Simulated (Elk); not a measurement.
## A metal with nuclear charge 3.47 (Li–Be)

In a virtual crystal each site holds one averaged atom with a fractional nuclear charge, a model of a random alloy or of doping without local disorder.

Elk 11.2.3 (with local patches), all-electron APW+lo, PBE, scalar-relativistic bands, R·Kmax = 7.5, lmax = 8, energies extrapolated to zero smearing, Fermi–Dirac smearing of 0.054 eV, spheres of 2.38 bohr, meshes bcc 18×18×18, fcc 17×17×17, hcp 16×16×9; all structures at 14.42 Å³/atom, hcp at c/a = 1.62. For eight real non-magnetic metals such differences agreed with a second LAPW code within 2 meV/atom on the same meshes, but the meshes themselves leave up to 10 meV/atom. N(EF) comes from the interpolated density of states. The volume was set, not relaxed.

```json
{"structure": "bcc", "E − E(bcc, no spin) (meV/atom)": "0.0", "N(EF), interpolated DOS (states/eV/atom)": "0.36"}
{"structure": "fcc", "E − E(bcc, no spin) (meV/atom)": "8.2", "N(EF), interpolated DOS (states/eV/atom)": "?"}
{"structure": "hcp", "E − E(bcc, no spin) (meV/atom)": "19.3", "N(EF), interpolated DOS (states/eV/atom)": "?"}
```

(1) What belongs in the row "hcp", column "N(EF), interpolated DOS (states/eV/atom)"?

(2) Give the missing entry: row "fcc", column "N(EF), interpolated DOS (states/eV/atom)".

Answers

(1) 0.39.

(2) 0.34.

Timing: 3 timed runs behind this took 7.2 to 15 s of wall time each, on one thread of Arm Neoverse V1. Launch command: `OMP_NUM_THREADS=1 elk`. The hosts were shared with other jobs, which can slow a run.
